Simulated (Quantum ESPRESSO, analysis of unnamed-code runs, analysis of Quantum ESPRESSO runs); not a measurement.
# Sb on a Ga site in GaAs: charge-transition level against experiment (Quantum ESPRESSO), part 3 of 4

How near does this set-up come to the measured charge-transition level? Subject: Sb on a Ga site in GaAs. Set-up: PBEsol, GBRV 1.5 PBEsol, 32-site cell, PBEsol lattice, k: the single point 1/4 1/4 1/4 then 2x2x2 shifted, dielectric constants 10.9 and 12.9 (handbook). The model is a cell of 32 host atoms with 1 Ga taken out and 1 Sb put in. The level is the Fermi energy at which two charge states have equal formation energy, after a correction for the images of the charge. A local or semilocal functional is the cheapest first rung.

Quantum ESPRESSO 7.5; PBEsol, GBRV 1.5 PBEsol, 32-site cell, PBEsol lattice, k: the single point 1/4 1/4 1/4 then 2x2x2 shifted, dielectric constants 10.9 and 12.9 (handbook).

So far: The starting structure; Relaxation, charge +1; Single point, charge +1.

### 4. Relaxation, charge 0

Level of this step: Quantum ESPRESSO plane-wave DFT, PBEsol, GBRV 1.5 PBEsol potentials; relaxation of all atoms of a defect supercell (Quantum ESPRESSO).

Input file pw.in:

```
&CONTROL
  calculation = 'relax'
  prefix = 'pwscf'
  outdir = './tmp'
  pseudo_dir = './pseudo'
  tprnfor = .true.
  disk_io = 'low'
  nstep = 70
  forc_conv_thr = 0.00078
  etot_conv_thr = 0.0001
/
&SYSTEM
  ibrav = 0
  nat = 32
  ntyp = 3
  ecutwfc = 45
  ecutrho = 360
  nbnd = 194
  occupations = 'smearing'
  smearing = 'fd'
  degauss = 0.00073499
  nosym = .true.
/
&ELECTRONS
  conv_thr = 3d-08
  electron_maxstep = 100
  mixing_beta = 0.5
/
&IONS
  ion_dynamics = 'bfgs'
/
ATOMIC_SPECIES
Ga    69.7230 ga_pbesol_v1.4.uspp.F.UPF
Sb   121.7600 sb_pbesol_v1.4.uspp.F.UPF
As    74.9216 as_pbesol_v1.uspp.F.UPF
CELL_PARAMETERS angstrom
  -5.6543511318    5.6543511318   -5.6543511318
   5.6543511318    5.6543511318    5.6543511318
   5.6543511318   -5.6543511318   -5.6543511318
ATOMIC_POSITIONS crystal
Ga    -0.0021395120   -0.0006776384    0.0038438760
Ga     0.0003193919    0.2466573048    0.7528771967
[... 1 atom line left out ...]
Ga    -0.0044343653    0.7462999414    0.2439717395
[... 1 atom line left out ...]
Ga     0.2486403409    0.2483459531    0.4940976118
Sb     0.2551079813    0.4994808980    0.2520548277
Ga     0.2505913878    0.7551686090    0.0040936214
Ga     0.4955780232   -0.0022287500    0.5013925964
[... 6 atom lines left out ...]
Ga     0.7519128348    0.7533153867    0.5060646619
[... 2 atom lines left out ...]
As     0.0059549475    0.5018410544    0.2514691360
[... 2 atom lines left out ...]
As     0.2550061530    0.2512236411    0.2548876380
As     0.2439372572    0.4974539056   -0.0040318663
[... 4 atom lines left out ...]
As     0.4945010186    0.7483522840    0.4954208375
[... 3 atom lines left out ...]
As     0.7539493295    0.7477942067    0.2509447258
K_POINTS crystal
1
0.25 0.25 0.25 1.0
```

The run is started by

```sh
$ OMP_NUM_THREADS=1 mpirun -n 4 pw.x -in pw.in > pw.out
```

Output:

```text
[banner, memory and clock lines left out]
          URL

     one sub-group per band group will be used

     bravais-lattice index     =            0
     lattice parameter (alat)  =      18.5073  a.u.
     unit-cell volume          =    4879.8325 (a.u.)^3
     number of atoms/cell      =           32
     number of atomic types    =            3
     number of electrons       =       380.00
     number of Kohn-Sham states=          194
     kinetic-energy cutoff     =      45.0000  Ry
     charge density cutoff     =     360.0000  Ry
     scf convergence threshold =      3.0E-08
     mixing beta               =       0.5000
     number of iterations used =            8  plain     mixing
     energy convergence thresh.=      1.0E-04
     force convergence thresh. =      7.8E-04
     Exchange-correlation= SLA  PW   PSX  PSC
                           (   1   4  10   8   0   0   0)
     nstep                     =           70

     celldm(1)=  18.507266  celldm(2)=   0.000000  celldm(3)=   0.000000
     celldm(4)=   0.000000  celldm(5)=   0.000000  celldm(6)=   0.000000

     crystal axes: (cart. coord. in units of alat)
               a(1) = (  -0.577350   0.577350  -0.577350 )
               a(2) = (   0.577350   0.577350   0.577350 )
               a(3) = (   0.577350  -0.577350  -0.577350 )

     reciprocal axes: (cart. coord. in units 2 pi/alat)
               b(1) = (  0.000000  0.866025 -0.866025 )
               b(2) = (  0.866025  0.866025 -0.000000 )
               b(3) = (  0.866025  0.000000 -0.866025 )

     PseudoPot. # 1 for Ga read from file:
     ga_pbesol_v1.4.uspp.F.UPF
     Pseudo is Ultrasoft + core correction, Zval = 19.0
     Generated by new atomic code, or converted to UPF format
     Using radial grid of  871 points,  6 beta functions with:
                l(1) =   0
                l(2) =   0
                l(3) =   1
                l(4) =   1
                l(5) =   2
                l(6) =   2
     Q(r) pseudized with  8 coefficients,  rinner =    1.250   1.250   1.250
                                                       1.250   1.250

     PseudoPot. # 2 for Sb read from file:
     sb_pbesol_v1.4.uspp.F.UPF
     Pseudo is Ultrasoft + core correction, Zval = 15.0
     Generated by new atomic code, or converted to UPF format
     Using radial grid of  891 points,  6 beta functions with:
                l(1) =   0
                l(2) =   0
                l(3) =   1
                l(4) =   1
                l(5) =   2
                l(6) =   2
     Q(r) pseudized with  8 coefficients,  rinner =    1.350   1.350   1.350
                                                       1.350   1.350

     PseudoPot. # 3 for As read from file:
     as_pbesol_v1.uspp.F.UPF
     Pseudo is Ultrasoft + core correction, Zval =  5.0
     Generated by new atomic code, or converted to UPF format
     Using radial grid of  875 points,  6 beta functions with:
                l(1) =   0
                l(2) =   0
                l(3) =   1
                l(4) =   1
                l(5) =   2
                l(6) =   2
     Q(r) pseudized with  8 coefficients,  rinner =    1.300   1.300   1.300
                                                       1.300   1.300

     atomic species   valence    mass     pseudopotential
     Ga               19.00    69.72300     Ga( 1.00)
     Sb               15.00   121.76000     Sb( 1.00)
     As                5.00    74.92160     As( 1.00)

     No symmetry found

   Cartesian axes

     site n.     atom                  positions (alat units)
         1        Ga     tau(   1) = (   0.0030633  -0.0038457  -0.0013752  )
         2        Ga     tau(   2) = (   0.5768971  -0.2920818  -0.2924506  )
         3        Ga     tau(   3) = (   0.5805422  -0.0021153   0.0033767  )
         4        Ga     tau(   4) = (   0.5742938   0.2874591   0.2925795  )
         5        Ga     tau(   5) = (   0.2918415  -0.2914820  -0.5744936  )
         6        Ga     tau(   6) = (   0.2850974   0.0016678  -0.2854374  )
         7        Sb     tau(   7) = (   0.2866127   0.2901382  -0.0044352  )
         8        Ga     tau(   8) = (   0.2936812   0.5783124   0.2889543  )
         9        Ga     tau(   9) = (   0.0020703  -0.0046438  -0.5768880  )
        10        Ga     tau(  10) = (  -0.0034160   0.2852382  -0.2902824  )
        11        Ga     tau(  11) = (  -0.0020306   0.5777872  -0.0046638  )
        12        Ga     tau(  12) = (   0.5783975   0.2920349  -0.2923738  )
        13        Ga     tau(  13) = (  -0.2863404   0.2930907  -0.5762935  )
        14        Ga     tau(  14) = (  -0.2846550   0.5743533  -0.2877151  )
        15        Ga     tau(  15) = (   0.2919090   0.2854690  -0.5796584  )
        16        Ga     tau(  16) = (   0.2929863   0.5768674  -0.2913668  )
        17        As     tau(  17) = (   0.4291972  -0.4329535  -0.4364043  )
        18        As     tau(  18) = (   0.4351232  -0.1470795  -0.1405835  )
        19        As     tau(  19) = (   0.4314858   0.1479904   0.1411142  )
        20        As     tau(  20) = (   0.4315534   0.4345411   0.4376602  )
        21        As     tau(  21) = (   0.1418068  -0.1409508  -0.4301509  )
        22        As     tau(  22) = (   0.1449756   0.1451125  -0.1493433  )
        23        As     tau(  23) = (   0.1440401   0.4303702   0.1486957  )
        24        As     tau(  24) = (   0.7194841   0.1414731  -0.1407316  )
        25        As     tau(  25) = (  -0.1395995   0.1428248  -0.4318609  )
        26        As     tau(  26) = (  -0.1405004   0.4311991  -0.1415000  )
        27        As     tau(  27) = (   0.4283642   0.1425047  -0.4319654  )
        28        As     tau(  28) = (   0.4325925   0.4315303  -0.1394703  )
        29        As     tau(  29) = (  -0.4312060   0.4369448  -0.4303036  )
        30        As     tau(  30) = (   0.1473069   0.1481817  -0.7201162  )
        31        As     tau(  31) = (   0.1480262   0.4364015  -0.4339998  )
        32        As     tau(  32) = (   0.1413293   0.7221490  -0.1484367  )

     number of k points=     1  Fermi-Dirac smearing, width (Ry)=  0.0007
                       cart. coord. in units 2pi/alat
        k(    1) = (   0.4330127   0.4330127  -0.4330127), wk =   2.0000000

     Dense  grid:   562645 G-vectors     FFT dimensions: ( 120, 120, 120)

     Smooth grid:   199125 G-vectors     FFT dimensions: (  80,  80,  80)

     Initial potential from superposition of free atoms

     starting charge     363.9963, renormalised to     380.0000
     Starting wfcs are  253 randomized atomic wfcs

     Self-consistent Calculation

[...]
atom    1 type  1   force =    -0.00005448   -0.00036575   -0.00016583
     atom    2 type  1   force =     0.00039085   -0.00008660   -0.00035113
     atom    3 type  1   force =     0.00003355    0.00005530    0.00025071
     atom    4 type  1   force =     0.00024941   -0.00036370    0.00025228
     atom    5 type  1   force =     0.00089505   -0.00026260    0.00028175
     atom    6 type  1   force =    -0.00086657    0.00077015   -0.00010123
     atom    7 type  2   force =     0.00072405   -0.00007590    0.00019046
     atom    8 type  1   force =     0.00017072   -0.00014978   -0.00056755
     atom    9 type  1   force =    -0.00048586   -0.00056271    0.00001408
     atom   10 type  1   force =    -0.00008425   -0.00048358    0.00049749
     atom   11 type  1   force =    -0.00032622    0.00005987   -0.00065780
     atom   12 type  1   force =     0.00035524    0.00033769   -0.00002897
     atom   13 type  1   force =     0.00039835    0.00058598    0.00012598
     atom   14 type  1   force =    -0.00046203   -0.00026318   -0.00045823
     atom   15 type  1   force =     0.00043025   -0.00026552   -0.00063299
     atom   16 type  1   force =     0.00006518   -0.00021146   -0.00043426
[...]
Total force =     0.003740     Total SCF correction =     0.000078
     Energy error            =      5.6E-05 Ry
     Gradient error          =      9.0E-04 Ry/Bohr

     number of scf cycles    =  14
     number of bfgs steps    =  13

     energy             old  =   -7049.5961914060 Ry
     energy             new  =   -7049.5962474227 Ry

     CASE: energy            _new < energy            _old

     new trust radius        =       0.0031406477 bohr
     new conv_thr            =       0.0000000003 Ry

ATOMIC_POSITIONS (crystal)
Ga              -0.0040787855       -0.0083055934       -0.0028547043
Ga              -0.0038904301        0.2469087978        0.7415007294
Ga              -0.0056458267        0.5006643843        0.5037244515
Ga              -0.0055051569        0.7529997694        0.2500194064
Ga               0.2496171134       -0.0000231303        0.7500626644
Ga               0.2489762360        0.2451883160        0.5039786659
Sb               0.2506793381        0.4993037110        0.2496924742
Ga               0.2491109897        0.7540271873       -0.0053086075
Ga               0.5045517185        0.0092598189        0.5059631854
Ga               0.5029424321        0.2441276783        0.2502679753
Ga               0.5022887139        0.5003510594       -0.0051941436
Ga               0.5051008769        0.7554010802        0.7590058983
Ga               0.7496256951       -0.0004474882        0.2500878260
Ga               0.7409454579        0.2476696004       -0.0024845495
Ga               0.7493061542        0.4997235484        0.7493607287
Ga               0.7580272071        0.7561734869        0.5057625830
[...]
NEW-OLD atomic charge density approx. for the potential

     Self-consistent Calculation

     iteration #  1     ecut=    45.00 Ry     beta= 0.50
     Davidson diagonalization with overlap
     ethr =  1.00E-06,  avg # of iterations =  4.0

     Threshold (ethr) on eigenvalues was too large:
     Diagonalizing with lowered threshold

     Davidson diagonalization with overlap
     ethr =  1.06E-09,  avg # of iterations =  9.0

     total energy              =   -7049.59626399 Ry
     estimated scf accuracy    <       0.00000509 Ry

     iteration #  2     ecut=    45.00 Ry     beta= 0.50
     Davidson diagonalization with overlap
     ethr =  1.34E-09,  avg # of iterations =  7.0

     total energy              =   -7049.59626487 Ry
     estimated scf accuracy    <       0.00000525 Ry

     iteration #  3     ecut=    45.00 Ry     beta= 0.50
     Davidson diagonalization with overlap
     ethr =  1.34E-09,  avg # of iterations =  6.0

     total energy              =   -7049.59626579 Ry
     estimated scf accuracy    <       0.00000017 Ry

     iteration #  4     ecut=    45.00 Ry     beta= 0.50
     Davidson diagonalization with overlap
     ethr =  4.53E-11,  avg # of iterations =  6.0

     total energy              =   -7049.59626582 Ry
     estimated scf accuracy    <       0.00000009 Ry

     iteration #  5     ecut=    45.00 Ry     beta= 0.50
     Davidson diagonalization with overlap
     ethr =  2.26E-11,  avg # of iterations =  5.0

     total energy              =   -7049.59626584 Ry
     estimated scf accuracy    <       0.00000001 Ry

     iteration #  6     ecut=    45.00 Ry     beta= 0.50
     Davidson diagonalization with overlap
     ethr =  3.27E-12,  avg # of iterations =  5.0

     total energy              =   -7049.59626584 Ry
     estimated scf accuracy    <          6.8E-10 Ry

     iteration #  7     ecut=    45.00 Ry     beta= 0.50
     Davidson diagonalization with overlap
     ethr =  1.78E-13,  avg # of iterations =  7.0

     End of self-consistent calculation

          k = 0.4330 0.4330-0.4330 ( 24868 PWs)   bands (ev):

[...]
-4.7650  -3.4919  -3.4336  -3.4315  -3.4296  -3.3486  -3.3479  -3.3314
    -3.3304  -3.3287  -3.3251  -3.3209  -3.3188  -0.8827   0.9529   0.9543
     0.9556   0.9604   0.9610   1.0036   1.0050   1.0057   1.0865   1.0902
     1.0923   2.9429   3.1492   3.1520   3.1536   3.7960   3.7980   3.7994
     3.9453   3.9800   3.9803   3.9813   4.0782   4.0795   4.0798   4.0949
     4.0960   5.1212   5.1239   5.1256   5.2136   5.2164   5.2173   5.2185
     5.2216   5.2231   5.3613   5.3626   5.3650   6.5807   6.5828   6.5840
     6.6198   6.6207   6.6559   6.6566   6.6575   7.8513   8.6453   8.6476
     8.6489   9.0295

     the Fermi energy is     8.3793 ev

!    total energy              =   -7049.59626584 Ry
     estimated scf accuracy    <          2.4E-10 Ry
     smearing contrib. (-TS)   =      -0.00000000 Ry
     internal energy E=F+TS    =   -7049.59626584 Ry

     The total energy is F=E-TS. E is the sum of the following terms:
     one-electron contribution =   -6220.62591499 Ry
     hartree contribution      =    3239.25694489 Ry
     xc contribution           =   -1264.97720031 Ry
     ewald contribution        =   -2803.25009543 Ry

     convergence has been achieved in   7 iterations

     Forces acting on atoms (cartesian axes, Ry/au):

[...]
atom   25 type  3   force =     0.00019911    0.00016318    0.00029236
     atom   26 type  3   force =    -0.00012231   -0.00005044   -0.00016622
     atom   27 type  3   force =    -0.00010304   -0.00004237   -0.00001656
     atom   28 type  3   force =    -0.00022223    0.00014244    0.00026160
     atom   29 type  3   force =    -0.00005745    0.00003431    0.00020099
     atom   30 type  3   force =    -0.00013944   -0.00003631    0.00010898
     atom   31 type  3   force =    -0.00002014    0.00011033   -0.00054549
     atom   32 type  3   force =     0.00005969    0.00006966   -0.00011639

     Total force =     0.002168     Total SCF correction =     0.000174
     Energy error            =      1.8E-05 Ry
     Gradient error          =      6.1E-04 Ry/Bohr

     bfgs converged in  15 scf cycles and  14 bfgs steps
     (criteria: energy <  1.0E-04 Ry, force <  7.8E-04 Ry/Bohr)

     End of BFGS Geometry Optimization

     Final energy             =   -7049.5962658411 Ry

     File ./tmp/pwscf.bfgs deleted, as requested
Begin final coordinates

ATOMIC_POSITIONS (crystal)
[...]
As               0.5011084672       -0.0047315397        0.2504268173
As               0.4934377672        0.2489973526       -0.0010283867
As               0.5010174866        0.5001151767        0.7459249935
As               0.5252198753        0.7765133738        0.5264613450
As               0.7537262692        0.0048917088        0.0061430911
As               0.7539129229        0.2560524719        0.7548567014
As               0.7448487783        0.5003694608        0.5010061545
As               0.7453564688        0.7511136423        0.2501365213
End final coordinates
```

The steps of the relaxation:

| step | energy less that of the first step (eV) |
| --- | --- |
| 0 | 0.0000 |
| 1 | -0.7899 |
| 2 | -1.3956 |
| 3 | -1.7010 |
| 4 | -1.7478 |
| 5 | -1.7947 |
| 6 | -1.8121 |
| 7 | -1.8179 |
| 8 | -1.8224 |
| 9 | -1.8256 |
| 10 | -1.8287 |
| 11 | -1.8308 |
| 12 | -1.8324 |
| 13 | -1.8332 |
| 14 | -1.8334 |

The atoms that moved most (Å):

| atom | dx | dy | dz | length |
| --- | --- | --- | --- | --- |
| As28 | 0.161 | 0.157 | -0.190 | 0.295 |
| As19 | 0.159 | -0.176 | 0.169 | 0.292 |
| As23 | -0.138 | 0.175 | 0.117 | 0.252 |
| As22 | -0.154 | -0.166 | -0.106 | 0.250 |
| Ga6 | 0.036 | -0.072 | -0.076 | 0.110 |
| Ga2 | -0.039 | 0.042 | 0.090 | 0.106 |
| Ga9 | 0.040 | 0.090 | -0.012 | 0.099 |
| As32 | 0.063 | -0.025 | 0.072 | 0.099 |

The relaxed structure:

```
CELL_PARAMETERS angstrom
-5.65435 5.65435 -5.65435
5.65435 5.65435 5.65435
5.65435 -5.65435 -5.65435
ATOMIC_POSITIONS crystal
Ga 0.99592 0.99169 0.99715
Ga 0.99611 0.24691 0.74150
Ga 0.99435 0.50066 0.50372
Ga 0.99449 0.75300 0.25002
Ga 0.24962 0.99998 0.75006
Ga 0.24898 0.24519 0.50398
Sb 0.25068 0.49930 0.24969
Ga 0.24911 0.75403 0.99469
Ga 0.50455 0.00926 0.50596
Ga 0.50294 0.24413 0.25027
Ga 0.50229 0.50035 0.99481
Ga 0.50510 0.75540 0.75901
Ga 0.74963 0.99955 0.25009
Ga 0.74095 0.24767 0.99752
Ga 0.74931 0.49972 0.74936
Ga 0.75803 0.75617 0.50576
As 0.00560 0.00482 0.75504
As 0.99752 0.24884 0.49433
As 0.97540 0.50030 0.25056
As 0.99755 0.74426 0.99831
As 0.24907 0.99608 0.50156
As 0.24963 0.22294 0.25063
As 0.24907 0.50072 0.97340
As 0.24990 0.75177 0.74596
As 0.50111 0.99527 0.25043
As 0.49344 0.24900 0.99897
As 0.50102 0.50012 0.74592
As 0.52522 0.77651 0.52646
As 0.75373 0.00489 0.00614
As 0.75391 0.25605 0.75486
As 0.74485 0.50037 0.50101
As 0.74536 0.75111 0.25014
```

Neighbours of Sb7 at the end:

| atom | distance (Å) |
| --- | --- |
| As19 | 2.702 |
| As28 | 2.705 |
| As23 | 2.705 |
| As22 | 2.706 |
| Ga11 | 4.050 |
| Ga16 | 4.057 |
| Ga10 | 4.058 |
| Ga1 | 4.059 |
| Ga2 | 4.064 |
| Ga6 | 4.065 |
| Ga12 | 4.073 |
| Ga8 | 4.076 |
| Ga14 | 4.076 |
| Ga4 | 4.077 |
| Ga9 | 4.078 |
| Ga3 | 4.081 |

From the first step to the last the energy fell by 1.833 eV, and the largest move was 0.29 Å (As28 and 1 other atom alike). Judged within 0.08 Å, the space group went from P1 to I-43m.

[end of part 3 of 4]

[Logs are printed without paths, hosts, clocks, repeated set-up lines and the standing remarks that a program may print on its own settings, such as how far it seeks lower states.]

[Hosts, paths, dates, database ids (printed as entryN), source tags and the programs' standing remarks are cut or masked in the printed files.]

[For some hosts the program warned that the k-mesh of the response run may be too coarse for force constants and the static dielectric constant; such warnings are not shown here.]
